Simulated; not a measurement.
# TlBiS2 (NaFeO2 type): a single-point run

Wanted: a converged single-point run for TlBiS2 (NaFeO2 type), and a check of what comes out. The structure is shown as the input types it.

Computed with an electronic-structure code (Kohn-Sham DFT, with the functional, basis and potentials that each input names (as first typed), unless a step's input says otherwise).

### 1 The structure to begin with

Symmetry: R-3m, No. 166, trigonal system. Conventional cell: a = 4.157 Å, b = 4.157 Å, c = 22.347 Å, α = 90.00°, β = 90.00°, γ = 120.00°. Tl (site symmetry -3m) has 6 S at 3.23 Å as nearest neighbours. Around Bi (site symmetry -3m) lie 6 S at 2.87 Å. S (site symmetry 3m) has 3 Bi at 2.87 Å and 3 Tl at 3.23 Å as nearest neighbours.

Coordinates:

```cif
data_structure
_symmetry_space_group_name_H-M 'R-3m:H'
_symmetry_Int_Tables_number 166
_cell_length_a 4.1568
_cell_length_b 4.1568
_cell_length_c 22.3467
_cell_angle_alpha 90.000
_cell_angle_beta 90.000
_cell_angle_gamma 120.000
_cell_volume 334.40
loop_
_atom_site_label
_atom_site_type_symbol
_atom_site_symmetry_multiplicity
_atom_site_Wyckoff_symbol
_atom_site_fract_x
_atom_site_fract_y
_atom_site_fract_z
_atom_site_occupancy
Tl1 Tl 3 b 0.66667 0.33333 0.83333 1
Bi1 Bi 3 a 0.00000 0.00000 0.00000 1
S1 S 6 c 0.33333 0.66667 0.92986 1
```

### 2 Running it

Input file input.yaml:

```yaml
crystal:
  lattice:
    - [2.078416403731, 1.199974270182, 7.4488973107]
    - [-2.078416403731, 1.199974270182, 7.4488973107]
    - [0.0, -2.399948540364, 7.4488973107]
  atoms:
    - { symbol: Tl, position: [0.5, 0.5, 0.5] }
    - { symbol: Bi, position: [0.0, 0.0, 0.0] }
    - { symbol: S, position: [0.2631924511, 0.2631924511, 0.2631924511] }
    - { symbol: S, position: [0.7368075489, 0.7368075489, 0.7368075489] }
basis:
  ecutwfc: 420
  ecutrho_ratio: 4
kpoints:
  mp_grid: { grid: [10, 10, 10] }
hamiltonian:
  xc: pbe
  hubbard: { sites: [{ species: Tl, l: f, u_eff: 30.0 }] }
scf:
  occupations: { method: gaussian, width: 0.05 }
  max_iter: 50
output:
  forces: true
  stress: true
```

On the command line:

```bash
dft run input.yaml --threads 2 --pin off --max-ram 2662MiB --backend cpu --events-out ev --progress --plain --runs-dir out
```

What happens when this is run?

The program refused the input before any cycle. The line that matters: «inconsistent input (hamiltonian.hubbard.sites[].l, hamiltonian.hubbard.sites[].shell): hamiltonian.hubbard: the Tl pseudopotential carries no l=3 pseudo-atomic shell — pick an l its table provides»

Look at the input: hamiltonian.hubbard.sites is [{species: Tl, l: f, u_eff: 30.0}]. U was placed on a shell that is absent, full or empty, where it has nothing to correct.

What to do: delete hamiltonian.hubbard.sites.

Cost: the run behind this (4 atoms in its input) lasted 0.17 s of wall time on 2 threads of Arm Neoverse N1, with a peak memory of 0.088 GiB. The host was shared with other jobs. The program was a development build.
